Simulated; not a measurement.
GaN, GaAs, GaSb: one prototype (4H polytype), with N, As, Sb on the same site. Each was relaxed with r2SCAN, and the gaps are read on those cells (d direct, i indirect). All cells are spin-unpolarised, without nuclear motion, and some may be hypothetical.

| compound | a (Å) | c (Å) | gap, PBE (eV) | gap, r2SCAN (eV) | gap, HSE06 (eV) |
| --- | --- | --- | --- | --- | --- |
| GaN | 3.182 | 10.377 | 1.84 d (Γ) | 2.26 d (Γ) | 3.10 d (Γ) |
| GaAs | 4.001 | 13.120 | 0.47 d (Γ) | 0.97 d (Γ) | 1.37 d (Γ) |
| GaSb | 4.330 | 14.192 | 0 | 0.42 d (Γ) | 0.77 d (Γ) |

From GaN to GaAs, a changes by +0.820 Å and the HSE06 gap by -1.73 eV. From GaAs to GaSb, a changes by +0.329 Å and the HSE06 gap by -0.60 eV.

Spin-orbit coupling is left out, which matters wherever the heavy atoms make up the band edges.

The meshes of the hybrids are coarse, so their gaps aren't converged to the digits shown.

Time and hardware: 16 timed runs behind this took 4.3 s to 1.7 min of wall time each (median 33 s), on 2 to 8 threads of AMD EPYC 7R13 (Zen 3) or Intel Xeon Platinum 8488C (Sapphire Rapids), plus one NVIDIA H100 GPU for 2 of the runs. Shared hosts; development build.
